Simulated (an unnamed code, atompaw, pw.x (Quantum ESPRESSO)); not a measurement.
# Equation-of-state test of one PAW (atompaw) potential (palladium (Pd))

palladium, PAW, made with atompaw 4.2.0.5 (PBE, scalar-relativistic). Core [Kr], reference 4d10 5s0 5p0. Waves: 5s (bound, empty): rc 2.85 bohr; 5s channel at 0.05 Ry: rc 3.00 bohr; 5p (bound, empty): rc 3.00 bohr; 5p channel at 2.7 Ry: rc 3.00 bohr; 4d (bound): rc 3.00 bohr; 4d channel at 0.85 Ry: rc 1.30 bohr. Local part: bessel scheme, radius 3.00 bohr. Core correction: smooth core density matched at 1.55 bohr. Augmentation charge: besselshape compensation charge, radius 2.30 bohr; PAW radius 3.00 bohr; waves and projectors: custom polynom gramschmidtortho.

Crystal test: sc Pd in pw.x 7.5, no spin, 13³ k-points, Fermi–Dirac smearing 0.01 Ry, cutoffs 40/400 Ry. The reference is all-electron LAPW (unnamed code) with the same functional, mesh and smearing; V0 and B0 come from Birch–Murnaghan fits to the pressures at five volumes. Errors are pseudo minus all-electron; Δ is the rms difference of the E(V) curves that follow from these fits, minima aligned, over ±6 % about the mean V0. Mesh and smearing are coarse, so the numbers serve the comparison and aren't converged zero-temperature values; the lattice is a test structure that the element need not adopt.

```tsv
V (Å³/atom)	P all-electron (GPa)	P pseudo (GPa)
17.046	6.62	18.54
17.494	2.85	13.43
17.943	-0.36	9.04
18.392	-3.09	5.29
18.840	-5.40	2.09
```

All-electron: a0 = 2.615 Å (V0 = 17.89 Å³/atom), B0 = 120.2 GPa.

Pseudopotential: mean pressure error (GPa): +9.55. The pressure does not cross zero within the volumes sampled, so no fit is given. The largest radius (3.00 bohr) exceeds half the bond length (2.47 bohr), so the spheres overlap, which is one possible source of error among others. This is a poor potential for the solid.

Question: At the middle volume, how do free energy and pressure move when the wave cutoff is lowered (ecutrho held at 400 Ry)?

Answer:

```json
{"cutoff (Ry)": "18", "shift of F (meV/atom)": "+534.8", "shift of P (GPa)": "+10.36"}
{"cutoff (Ry)": "24", "shift of F (meV/atom)": "+310.6", "shift of P (GPa)": "+2.81"}
{"cutoff (Ry)": "32", "shift of F (meV/atom)": "+82.9", "shift of P (GPa)": "-0.35"}
```

The 8 pw.x runs together took about 2.6 min on one core of a shared server CPU.
